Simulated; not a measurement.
Computed with DFT PBE, scalar-relativistic, plane waves, PAW. All cells share a 420 eV cutoff and Γ-centred k meshes spaced at most about 0.3 Å⁻¹ (about 0.25 or finer for metals, 2π included). No spin polarisation.

All energies are static (0 K, no zero-point motion).

Compare these two cells of LiHf4Br2, each relaxed at this level.

A.

```cif
data_structure
_symmetry_space_group_name_H-M 'P3m1'
_symmetry_Int_Tables_number 156
_cell_length_a 3.2213
_cell_length_b 3.2213
_cell_length_c 17.0336
_cell_angle_alpha 90.000
_cell_angle_beta 90.000
_cell_angle_gamma 120.000
_cell_volume 153.08
loop_
_atom_site_label
_atom_site_type_symbol
_atom_site_symmetry_multiplicity
_atom_site_Wyckoff_symbol
_atom_site_fract_x
_atom_site_fract_y
_atom_site_fract_z
_atom_site_occupancy
Li1 Li 1 a 0.00000 0.00000 0.99926 1
Hf1 Hf 1 c 0.66667 0.33333 0.15245 1
Hf2 Hf 1 c 0.66667 0.33333 0.84718 1
Hf3 Hf 1 c 0.66667 0.33333 0.58585 1
Hf4 Hf 1 c 0.66667 0.33333 0.41451 1
Br1 Br 1 b 0.33333 0.66667 0.27996 1
Br2 Br 1 a 0.00000 0.00000 0.71989 1
```

B.

```cif
data_structure
_symmetry_space_group_name_H-M 'P2/m'
_symmetry_Int_Tables_number 10
_cell_length_a 7.8413
_cell_length_b 3.2762
_cell_length_c 8.0318
_cell_angle_alpha 90.000
_cell_angle_beta 118.691
_cell_angle_gamma 90.000
_cell_volume 181.00
loop_
_atom_site_label
_atom_site_type_symbol
_atom_site_symmetry_multiplicity
_atom_site_Wyckoff_symbol
_atom_site_fract_x
_atom_site_fract_y
_atom_site_fract_z
_atom_site_occupancy
Li1 Li 1 a 0.00000 0.00000 0.00000 1
Hf1 Hf 2 m 0.44866 0.00000 0.17758 1
Hf2 Hf 2 n 0.24060 0.50000 0.83232 1
Br1 Br 1 c 0.00000 0.00000 0.50000 1
Br2 Br 1 h 0.50000 0.50000 0.50000 1
```

Problem. Which would you expect to be lower, and how large is the difference?

Solution. B is lower, by 203 meV/atom. A has space group P3m1 (No. 156), 21.9 Å³/atom and no gap on its mesh; B has space group P2/m (No. 10), 25.9 Å³/atom and no gap. Counting Hf or Li atoms around Br (for each partner element, those within 1.25 times its shortest distance or 1.15 times the sum of covalent radii, where it is the nearest in units of that sum or under 1.3), A has Br 6 and B has Br 4. The lower one is the more open, so pressure narrows the difference. Both come from invented guesses.

These runs have no spin–orbit coupling, which can matter for Hf. In P3m1, P2/m an odd number of electrons in the primitive cell allows no gap without spin; a larger cell or a magnetic state could open one. A magnetic state wasn't ruled out in cells without spin, among them P3m1, P2/m. Cells relaxed within their symmetry can be saddle points.
